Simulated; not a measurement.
An ordered 4-atom cell of AgBiS2 on the rocksalt lattice (R-3m), relaxed with r2SCAN, was run under altered settings. All numbers are computed, without spin polarisation but where a row says otherwise.

```yaml
crystal:
  lattice:
    - [2.01439, 1.16301, 6.33563]
    - [-2.01439, 1.16301, 6.33563]
    - [0.00000, -2.32601, 6.33563]
  atoms:
    - { symbol: Ag, position: [0.00000, 0.00000, 0.00000] }
    - { symbol: Bi, position: [0.50000, 0.50000, 0.50000] }
    - { symbol: S, position: [0.25243, 0.25243, 0.25243] }
    - { symbol: S, position: [0.74757, 0.74757, 0.74757] }
```

The base run's other keys:
```yaml
kpoints:
  mp_grid: { grid: [4, 4, 4] }
hamiltonian:
  xc: hse06
scf:
  occupations: { method: fixed }
  n_extra_bands: 5
```

It takes 17 iterations with 1749 plane waves at 420 eV and 13 k points, and leaves a mean stress of -0.20 GPa. The gap over this mesh is 1.142 eV. It ran on 4 threads of Arm Neoverse V1 (shared host).

Outcomes, with energy and stress as changes against the base:
```tsv
setting	outcome	ΔF (meV/atom)	Δ mean stress (GPa)	gap on the mesh (eV)	iterations	wall time
PBE hybrid, exx coeff 0.4, omega 0.2078 1/Å	converged	–	-0.8	1.576	21	24 s
PBE hybrid, exx coeff 0.3, omega 0.2078 1/Å	converged	–	-0.3	1.283	19	22 s
scf.max_iter: 3	not converged	–	–	–	3	2.1 s
scf.n_extra_bands: 1	converged	0.0	0.0	1.142	20	21 s
```
A dash marks a value that wasn't obtained or can't be compared. Stress is positive in compression. The base took 20 s.

- PBE hybrid, exx coeff 0.4, omega 0.2078 1/Å. That is 40 % exact exchange, screened with ω = 0.2078 1/Å, against HSE06's 25 % screened at 0.208 1/Å. The mean stress moves by -0.8 GPa and the gap on the mesh by +0.435 eV (to 1.576). Totals of different functionals aren't comparable.
- PBE hybrid, exx coeff 0.3, omega 0.2078 1/Å. That is 30 % exact exchange, screened with ω = 0.2078 1/Å, against HSE06's 25 % screened at 0.208 1/Å. The mean stress moves by -0.3 GPa and the gap on the mesh by +0.141 eV (to 1.283). Totals of different functionals aren't comparable.
- scf.max_iter: 3. The run did not converge. It stopped after 3 iterations; the base needs 17. Nothing that it printed is a property of the solid. Error: did not converge after 3 iterations: dr2 = 1.05e-4 (threshold 1.00e-7), under the density mixer `msr1`, which `scf.mixing.algorithm: auto` chose by the deck's other keys (type `scf.mixing.algorithm: msr1` to keep it); this SCF is the semilocal warm-up of a hybrid solve, ahead of its exchange loop […]

Within 1 meV an atom, 0.1 GPa and 0.005 eV of the base stay: scf.n_extra_bands: 1.

Spin-orbit coupling is left out; in compounds of Pb, Bi, Tl or Hg it can lower a gap by up to about 1 eV, split its edges or invert the bands.

The program warns that its thresholds are loose for a hybrid's stress.

The meshes of the hybrids are coarse, so their gaps aren't converged to the digits shown.
